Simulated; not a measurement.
**⁹¹Zr NMR of the central transition in ZrO₂ under strain**

Cell: a measured structure from the Crystallography Open Database (COD), relaxed with PBE at fixed cell and then changed (z stretched by 2 %, ions relaxed).

```xyz
12
Lattice="5.1420 0.0000 0.0000 0.0000 5.2087 0.0000 -0.8464 0.0000 5.3468" Properties=species:S:1:pos:R:3 pbc="T T T"
Zr    1.2399    0.2244    1.1269
Zr    3.4789    2.8287    1.5466
Zr    3.0557    4.9843    4.2200
Zr    0.8167    2.3800    3.8003
O     0.0299    1.6798    1.8943
O     4.6890    4.2842    0.7791
O     4.2657    3.5288    3.4525
O    -0.3934    0.9245    4.5678
O     1.9107    3.9411    2.5345
O     2.8081    1.3367    0.1389
O     2.3849    1.2676    2.8123
O     1.4875    3.8720    5.2079
```

Sites (sets of like atoms) are named by element and the number of their first atom in this list.

All values are calculated (DFT, PBE, plane waves and PAW, scalar-relativistic, 420 eV cutoff, Γ-centred 6×6×6 k-points, Fermi–Dirac smearing 0.02 eV), not measured.

⁹¹Zr has I = 5/2 and Q = -176.0 mb (Pyykkö 2018); at 9.4 T its Larmor frequency is ν₀ = 37.4 MHz. Only the quadrupole interaction is simulated: positions count from each site's isotropic chemical shift, and shift anisotropy, dipolar and J coupling are left out.

Q: Simulate the second-order pattern (static powder, Gaussian broadening 10 kHz) of site Zr (7 O at 2.04–2.29 Å).

A: The calculation gives C_Q = -19.7 MHz and η = 0.19, so ν_Q = 2.96 MHz and the centre of gravity lies at -1689 ppm (-63.1 kHz).

```csv
offset (kHz),height
-272.7,0
-261.7,0
-250.7,15
-239.6,47
-228.6,53
-217.6,56
-206.6,60
-195.5,65
-184.5,74
-173.5,94
-162.5,95
-151.4,74
-140.4,65
-129.4,59
-118.4,56
-107.3,53
-96.3,51
-85.3,49
-74.3,48
-63.2,47
-52.2,47
-41.2,46
-30.2,46
-19.1,46
-8.1,46
2.9,40
13.9,37
25.0,38
36.0,40
47.0,42
58.0,46
69.1,50
80.1,58
91.1,75
102.1,100
113.2,71
124.2,51
135.2,15
146.3,0
157.3,0
```

Without spin–orbit coupling (the program notes it for Zr) the gradients can shift by some per cent, and by up to a factor of two, as the program warns.

The relaxation (6 steps) took 41 s of wall time (2.7 min of CPU time) and 0.94 GiB at its peak, on 4 threads of Arm Neoverse V2 (aarch64; 8 cores open to the job, memory cap 8.0 GiB, no GPU), a shared host with a load of 0.5 a core.
